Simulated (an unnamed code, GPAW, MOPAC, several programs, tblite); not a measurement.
TiSSe (Janus 2H monolayer) from semi-empirical methods to plane-wave DFT

TiSSe (Janus 2H monolayer), relaxed with r2SCAN in the unnamed code, was computed with several methods. In-plane lattice: a = 3.422 Å, b = 3.422 Å, γ = 120.0°; thickness between the outer nuclei 3.09 Å. Around Ti lie 3 S at 2.43 Å and 3 Se at 2.59 Å; around S lie 3 Ti at 2.43 Å; around Se lie 3 Ti at 2.59 Å. Spin-unpolarised throughout. Whether this structure exists isn't addressed.

```
CELL_PARAMETERS angstrom
3.42235 0.00000 0.00000
-1.71117 2.96384 0.00000
0.00000 0.00000 30.78627
ATOMIC_POSITIONS crystal
Ti 0.33333 0.66667 0.29517
S 0.66667 0.33333 0.34107
Se 0.66667 0.33333 0.24077
```
Periodic in the plane only; c spans the vacuum.

Gaps and times are for a single point on this cell. Times are rough, from shared hosts (Arm Neoverse V1), and each method has its own mesh and cell size. A dagger marks a closed or tiny gap in a crystal that DFT finds insulating: a failure of the method or a wrong SCF state. PM7 (MOPAC): levels, charges or heat of formation failed a check of plausibility, so no values are given. PM6 (MOPAC), PM7 (MOPAC), GFN1-xTB (tblite), GFN2-xTB (tblite) treat a cluster of cells at its zone centre, which samples few k points: where these miss a band edge, the gap comes out too large for that reason alone. Gaps from k meshes are read at a limited set of points (mesh, symmetry points, PBE's band edges), so each method's own least gap may be somewhat smaller. xTB and the PM methods were fitted mostly to molecules, and can miss a solid's gap by electronvolts. Minimal bases can be far off for gaps. GLLB-SC's gap includes the derivative discontinuity. d marks a direct gap, i an indirect one (no mark: not told apart), a dash a value that wasn't computed or didn't pass its checks.

```csv
method,kind,gap (eV),atoms computed,processor time
GFN1-xTB (tblite),tight binding,0.55,27,
GFN2-xTB (tblite),tight binding,0.28†,27,
light PBE (260 eV and a coarse mesh),light plane-wave,0.62 i,3,5.1 s
PM7 (MOPAC),semi-empirical,–,27,
PBE/single zeta (GPAW),small basis,0.69 i,3,
PBE,semilocal,0.64 i,3,17 s
r2SCAN,semilocal,0.93 i,3,47 s
GLLB-SC (GPAW),model potential,1.28,3,
PM6 (MOPAC),semi-empirical,3.06,27,
```

Against r2SCAN (0.93 eV) and with closed or daggered gaps left aside, the nearest gap at the points sampled is that of PBE/single zeta (GPAW) (-0.24 eV) and the farthest that of PM6 (MOPAC) (+2.13 eV). r2SCAN is only a yardstick of convenience: semilocal gaps usually lie below measured ones, which GLLB-SC and hybrids aim to mend.

Spin-orbit coupling is left out.
